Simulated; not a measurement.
# ZrSi: all-electron results

```
CELL_PARAMETERS angstrom
4.63378 0.00000 0.00000
-2.31689 4.01297 0.00000
0.00000 0.00000 5.29559
ATOMIC_POSITIONS crystal
Zr 0.33333 0.66667 0.93799
Zr 0.66667 0.33333 0.43799
Si 0.33333 0.66667 0.43801
Si 0.66667 0.33333 0.93801
```

Atom numbers follow the list: Zr1, Zr2, Si3, Si4.

The conventional cell has a = 4.634 Å, b = 4.634 Å, c = 5.296 Å, α = 90.00°, β = 90.00°, γ = 120.00°. Zr (atom 1) has 5 Si at 2.65 to 2.68 Å as nearest neighbours. Si (atom 3) has 5 Zr at 2.65 to 2.68 Å as nearest neighbours.

The structure comes from a relaxation in the same program, started in the wurtzite type, and has space group P6_3/mmc. Whether it is a known phase or the ground state wasn't checked. The relaxation left the symmetry of that type.

Methods: DFT, PBE, all-electron LAPW, scalar-relativistic; DFT, PBE, PAW with the program's default frozen-core files, scalar-relativistic.

For LAPW: a Γ-centred 10×10×5 k mesh, Fermi–Dirac smearing of 0.08 eV, basis error target 1 meV/atom, no spin polarisation. PAW takes a cutoff of 420 eV at this cell. The runs share mesh, smearing and spin set-up. Values come from LAPW unless marked.

```yaml
Density_of_states_at_the_Fermi_level_0.2_eV_bin: 0.45 states/eV per cell
Pressure_at_this_cell: -0.01 GPa
Volume_per_atom: 24.62 Å³
```

(1) Give the computed value. Band gap.

(2) Bader charges (from the PAW run): what does the calculation give?

(3) Predict this quantity. Löwdin charges (with 0.11 e of the cell spilling out of the atomic basis, so their sizes and signs hang on that basis).

Answers

(1) none: bands cross the Fermi level, a metal.

(2) Zr1 +1.40, Si3 -1.40 e.

(3) Zr1 0.57, Si3 -0.52 e.

Run times: of two timed runs behind this (inputs of 4 atoms), the shorter needed 42 s of wall time and the longer 58 s, on one thread (processor not recorded). Launch command: `dft run input.yaml --threads 1 --pin off --max-ram 3072MiB --backend cpu --events-out ev --progress --plain --runs-dir out`. The program was a development build.
